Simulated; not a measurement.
**Re, dhcp: geometry optimisation**

Computed with DFT, PBEsol, plane waves (420 eV) with PAW, scalar-relativistic. The PAW files were generated under PBE, with cores re-solved for the functional.

k-point mesh 13×13×4, Fermi-Dirac smearing 0.1 eV, no spin polarisation. Cell and atoms relax.

Starting structure:

```
CELL_PARAMETERS angstrom
2.75052 0.00000 0.00000
-1.37526 2.38202 0.00000
0.00000 0.00000 8.98319
ATOMIC_POSITIONS crystal
Re 0.00000 0.00000 0.00000
Re 0.00000 0.00000 0.50000
Re 0.33333 0.66667 0.25000
Re 0.66667 0.33333 0.75000
```

Q: What cell does the relaxation end in?

A: P6_3/mmc with a = 2.753 Å, c = 8.870 Å (c/a = 3.222); 14.55 Å³ per atom against 14.71 at the start (-1.1 %).

Q: How much energy does the relaxation gain?

A: 4.9 meV per atom.

The PBEsol relaxation behind this (4 atoms in its input) took 14 s of wall time on 2 threads of Arm Neoverse V1. The host was shared, so the time is rough. The program was a development build.
